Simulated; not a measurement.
# Zn10HO10 slab: levels of theory, part 2 of 2

The task, for Zn10HO10 slab: compare levels of theory; the runs are relaxing the atoms and single point.

DFT PBE, scalar-relativistic, plane waves, PAW, and further levels as typed in the inputs.

**3. Single point: r2SCAN**

It takes the final geometry of step 2.

Contents of input.yaml:

```yaml
crystal:
  lattice:
    - [3.25, 0.0, 0.0]
    - [0.0, 5.21, 0.0]
    - [0.0, 0.0, 28.0465244366]
  atoms:
    - { symbol: Zn, position: [0.0, 0.0, 0.2674128132] }
    - { symbol: O, position: [0.0, 0.38, 0.2674128132] }
    - { symbol: Zn, position: [0.5, 0.5, 0.3008641661] }
    - { symbol: O, position: [0.5, 0.88, 0.3008641661] }
    - { symbol: Zn, position: [0.5, 0.0093298293, 0.3690378275] }
    - { symbol: O, position: [0.5, 0.3889097046, 0.3703232828] }
    - { symbol: Zn, position: [0.0, 0.5056915263, 0.403882247] }
    - { symbol: O, position: [0.0, 0.8897941194, 0.4036263887] }
    - { symbol: Zn, position: [0.0, 0.0077295341, 0.4710895346] }
    - { symbol: O, position: [0.0, 0.3906690006, 0.4722140726] }
    - { symbol: Zn, position: [0.5, 0.5075787304, 0.5063929915] }
    - { symbol: O, position: [0.5, 0.8915378326, 0.5067009759] }
    - { symbol: Zn, position: [0.5, 0.0103800649, 0.5735439372] }
    - { symbol: O, position: [0.5, 0.3933704539, 0.5747640515] }
    - { symbol: Zn, position: [0.0, 0.5085788484, 0.6095199332] }
    - { symbol: O, position: [0.0, 0.8932551601, 0.609847962] }
    - { symbol: Zn, position: [0.0, 0.0199144163, 0.6751682069] }
    - { symbol: O, position: [0.0, 0.3971637639, 0.6784988176] }
    - { symbol: Zn, position: [0.5, 0.4870210872, 0.7175326344] }
    - { symbol: O, position: [0.5, 0.8860509049, 0.7126640176] }
    - { symbol: H, position: [0.5, 0.9707904123, 0.7438703461] }
scf:
  occupations: { method: gaussian, width: 0.05 }
output: {}
kpoints:
  mp_grid: { grid: [8, 5, 1] }
efield:
  axis: 3
  dipole_correction: true
hamiltonian:
  xc: r2scan
```

On the command line:

```sh
$ dft run input.yaml --threads 4 --pin off --max-ram 11776MiB --backend cpu --events-out ev --progress --plain --runs-dir out
```

Log (excerpt; [...] marks lines left out):

```text
Warning: RAYON_NUM_THREADS=4 ignored (pool sized by the plan → 4); use --threads N
[...]
Pseudopotentials: kind: paw
Pseudopotential: Zn, paw, valence charge 12, recommended cutoff 500 eV (meta_gga), Zn.paw
Pseudopotential: O, paw, valence charge 6, recommended cutoff 500 eV (meta_gga), O.paw
Pseudopotential: H, paw, valence charge 1, recommended cutoff 500 eV (meta_gga), H.paw
Functional definition: r2SCAN
[...]
Crystal: 21 atoms, lattice volume = 474.898 Å³
Basis set: ecut = 500 eV, 11991 PW (Γ), exchange–correlation on 96×160×864 points (64 copies of the dense FFT grid, shifted against one another)
Bands: 112, of which v1, the nominal top of the filled ones, is band 91 counted from 1 (90 counted from 0)
Symmetry: 2 space group operations
Space group: Pm (ITA 6), of the structure as read, at distance tolerance 7.8e-5 Å
k-points: 15 of 40 (time reversal used)
[...]
SCF iter   1: F=—  HF=-38962.072654 eV  |F-HF|=—  |Δ(HF+E_count)|=         —  Δρ=1.47e-2  dr2=7.03e-1  dr2_τ=5.05e-1  ethr=1.77e-3  p=0.074 e·Å  D=2.80e-2 V/Å  ΔV_dip=-0.79 eV  dr2_dipole=1.28e-1  V_vac-E_F(+/−)=3.76/4.55 eV  ⟨swp⟩=7.0  Hψ=7501  notcnv=0  defer=118
[...]
SCF iter  16: F=-38962.102058 eV  HF=-38962.102058 eV  |F-HF|=2.13e-8  |Δ(HF+E_count)|=   3.86e-8  Δρ=1.95e-6  dr2=2.05e-8  dr2_τ=1.70e-9  ethr=5.52e-11  p=0.008 e·Å  D=3.16e-3 V/Å  ΔV_dip=-0.09 eV  dr2_dipole=2.44e-9  V_vac-E_F(+/−)=3.78/3.87 eV  ⟨swp⟩=2.7  Hψ=3128  notcnv=0
[...]
SCF converged after 16 iterations
Free energy (F): -38962.102058 eV
[...]
E sigma→0 (E₀):  -38962.100596 eV
Entropy (-TS):   -0.002923 eV (-0.139 meV/atom)
Fermi energy:    2.600301 eV
Dipole field:    D = 0.003208 V/Å  (p = 0.008419 e·Å, saw-weighted, corrected)
Work function:   Φ+ = 3.7780 eV   Φ− = 3.8680 eV
Levels:          The Fermi level and band energies are counted from a zero that moves with the ramp; work functions are not
[...]
```

Wall time 36 s (4 threads of Intel Xeon Platinum 8375C at 2.90GHz (Ice Lake), shared host); peak memory 2.5 GiB.

**4. Single point: HSE06, mesh 4×3×1**

It takes the final geometry of step 2.

input.yaml, as its differences from that of step 3:

```diff
@@ -31,3 +31,3 @@
 kpoints:
-  mp_grid: { grid: [8, 5, 1] }
+  mp_grid: { grid: [4, 3, 1] }
 efield:
@@ -36,2 +36,2 @@
 hamiltonian:
-  xc: r2scan
+  xc: hse06
```

On the command line:

```sh
$ dft run input.yaml --threads 4 --pin off --max-ram 11776MiB --backend cpu --events-out ev --progress --plain --runs-dir out
```

Log (excerpt; [...] marks lines left out):

```text
Warning: RAYON_NUM_THREADS=4 ignored (pool sized by the plan → 4); use --threads N
[...]
[... 4 set-up lines as earlier in the session ...]
Functional definition: HSE06
[...]
Crystal: 21 atoms, lattice volume = 474.898 Å³
Basis set: ecut = 420 eV, 9323 PW (Γ)
Bands: 112, of which v1, the nominal top of the filled ones, is band 91 counted from 1 (90 counted from 0)
[... 2 set-up lines as earlier in the session ...]
k-points: 6 of 12 (time reversal used)
[...]
hybrid outer 3: dexx = +2.608e-8 eV, tail = 1.48e-7 eV, Δε = 2.87e-4 eV (about 1.25e-4 eV left of the loop's levels)
hybrid SCF converged: 3 outer / 69 inner (+17 warm-up), last move |dexx| = 2.61e-8 eV, tail = 1.48e-7 eV
Stability not checked: this state was not tested for a lower state beside it, because the functional holds exact exchange (a hybrid, or Hartree-Fock), whose exchange loop this test does not read (fock_operator; see scf.lower_state_search)
Free energy (F): -38880.127657 eV
Frozen-core exchange: fock
[...]
E sigma→0 (E₀):  -38880.124383 eV
Entropy (-TS):   -0.006548 eV (-0.312 meV/atom)
Fermi energy:    2.651582 eV
Dipole field:    D = 0.023139 V/Å  (p = 0.060727 e·Å, saw-weighted, corrected)
Work function:   Φ+ = 3.3802 eV   Φ− = 4.0291 eV
Levels:          The Fermi level and band energies are counted from a zero that moves with the ramp; work functions are not
[...]
--- Band table (eV; the first three rows and the last of 6) ---
[...]
  guard bands above this table: 19 of the run's 112 bands. The solve was not asked for them (output.publish_guard_bands: true or output.eigenvalues: true publishes all)
```

It took 5.1 min on 4 threads of Intel Xeon Platinum 8375C at 2.90GHz (Ice Lake), shared host; peak memory 6.3 GiB.

**5. The runs side by side**

The summary covers parts 1 to 2.

| step | level | k mesh | energy (eV) | gap on the mesh (eV) | time |
| --- | --- | --- | --- | --- | --- |
| 2 | PBE | 8×5×1 | -38881.989 | 0.00 | 1.7 min |
| 3 | r2SCAN | 8×5×1 | -38962.101 | n/a | 36 s |
| 4 | HSE06 | 4×3×1 | -38880.124 | 0.00 | 5.1 min |

Totals of different systems or levels have different zeros; only balanced differences at one level mean anything.

**Reading.** Spin polarisation is off in the runs that give these values; a magnetic solution could lie lower.
